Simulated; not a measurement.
A generator proposed this cell of CF3.

```cif
data_structure
_symmetry_space_group_name_H-M 'P6/mmm'
_symmetry_Int_Tables_number 191
_cell_length_a 4.2365
_cell_length_b 4.2365
_cell_length_c 3.2778
_cell_angle_alpha 90.000
_cell_angle_beta 90.000
_cell_angle_gamma 120.000
_cell_volume 50.95
loop_
_atom_site_label
_atom_site_type_symbol
_atom_site_symmetry_multiplicity
_atom_site_Wyckoff_symbol
_atom_site_fract_x
_atom_site_fract_y
_atom_site_fract_z
_atom_site_occupancy
C1 C 1 a 0.00000 0.00000 0.00000 1
F1 F 3 f 0.50000 0.00000 0.00000 1
```

The calculation used DFT PBE+D3(BJ), scalar-relativistic, plane waves, PAW. Plane waves to 420 eV, a k mesh through Γ of 6×6×6 on the computed 4-atom cell and Gaussian smearing (0.10 eV); collinear spin from starting moments 1.0 1.0 1.0 1.0 μB.

Formation energies are uncorrected and refer to the elements' standard structures at the same level (F₂ as a molecule).

Q: How far from equilibrium is it?

A: The pressure is 1.8 GPa (the mean over three directions, positive in compression), the largest force is 0.00 eV/Å (symmetry fixes the atoms), and the energy is +1.29 eV/atom against the elements. The shortest distance is 2.12 Å.

Q: Is it a good guess?

A: A fair one: relaxing gains under 0.1 eV/atom (the start's value is from the coarse mesh, so the gain is rough) in 27 ionic steps and ends at +1.26 eV/atom on the finer mesh. The symmetry stays P6/mmm (No. 191). The volume per atom shrinks by 19.4 %, from 12.7 to 10.3 Å³. The shortest distance goes from 2.12 Å (C–F and F–F) to 2.15 Å (C–F and F–F). The ratio c/a of the conventional cell changes by a factor of 0.78. Conventional cell: a = 4.292 Å, c = 2.575 Å. Around C lie 6 F at 2.15 Å and 2 C at 2.57 Å (long against the sum of covalent radii); F has 2 C at 2.15 Å, 4 F at 2.15 Å and 2 F at 2.57 Å (long against the sum of covalent radii).

The last run used collinear spin, a 12×12×18 mesh (in the run's order of axes) for its 4-atom cell and Gaussian smearing of 0.10 eV. Another magnetic order may lie lower. The relaxation can't lower the symmetry of the start, and the grade says only how near the guess is to its own end. A structure relaxed within its symmetry needn't be a true minimum. Another cell of CF3 relaxed alike but without spin, in Pm-3m, lies 1.22 eV/atom lower, so this cell isn't the stable form at this level.

Wall-clock times with 4 atoms in the input, where recorded: PBE+D3(BJ) single point, 9.6 s; PBE+D3(BJ) cell relaxation (4 runs), 22 s to 7 min each. They ran on one thread of Intel Xeon at 2.5 GHz (Skylake/Cascade Lake). Launch command: `dft run input.yaml --threads 1 --pin off --max-ram 2560MiB --backend cpu --events-out ev --progress --plain --runs-dir out`. Each time covers all that its run computed. The hosts were shared, so the times are rough. The program was a development build.
